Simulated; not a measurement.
The elements of this relaxed trial crystal are hidden behind letters.

```
lattice vectors (Å)
  -2.1987    2.1987    9.3238
   2.1987   -2.1987    9.3238
   2.1987    2.1987   -9.3238
fractional positions
X 0.7500 0.2500 0.5000
Z 0.4169 0.9169 0.5000
Z 0.0831 0.5831 0.5000
Q 0.0000 0.0000 0.0000
Q 0.6666 0.6666 0.0000
Q 0.3334 0.3334 0.0000
```

Computed with DFT PBE, scalar-relativistic, plane waves, PAW. Plane waves to 420 eV, a 12×12×12 mesh through Γ for the 6-atom cell and 0.01 eV Gaussian smearing; no spin polarisation.

```
Space group                                 : I-4m2 (No. 119)
Conventional cell                           : a = 4.397 Å, c = 18.648 Å
Volume per atom                             : 30.05 Å³
Density                                     : 4.90 g/cm³
Formation energy                            : −0.166 eV/atom
Gap on the 12×12×12 mesh of the 6-atom cell : 0.16 eV
```

Energies are uncorrected and count from the elements' standard states at the same level.

Question: X is a p-block element of period 3, Z is a p-block element of period 4 and Q is a p-block element of period 5. Which elements are they?

Answer: X = Al, Z = Ga, Q = Sb, so the formula is AlGa2Sb3. Density times volume gives a mean mass of 4.90 × 30.05/1.6605 = 88.7 u per atom, and this set has 88.6 u. Al has 4 Sb at 2.69 Å; around Ga lie 4 Sb at 2.69 Å; Sb on a site of symmetry -4m2 is surrounded by 4 Ga at 2.69 Å; 1 more site not described. Other sets within the hints have nearly the same mass, so mass alone doesn't settle it; this one was computed.

These runs have no spin–orbit coupling, which can matter for Sb. Kohn–Sham gaps at this level usually fall short of measured ones. The missing spin–orbit coupling can work the other way here. Symmetry constrained the relaxation, so the result can be a saddle point.

Wall times with 6 atoms in the input, where recorded: PBE single point, 2.6 s; PBE cell relaxation, 34 s. They ran on 4 threads of Intel Xeon 6975P-C (Granite Rapids). Launch command: `dft run input.yaml --threads 4 --pin off --max-ram 8192MiB --backend cpu --events-out ev --progress --plain --runs-dir out`. This isn't a like-for-like benchmark. The hosts were shared with other jobs. The program was a development build.
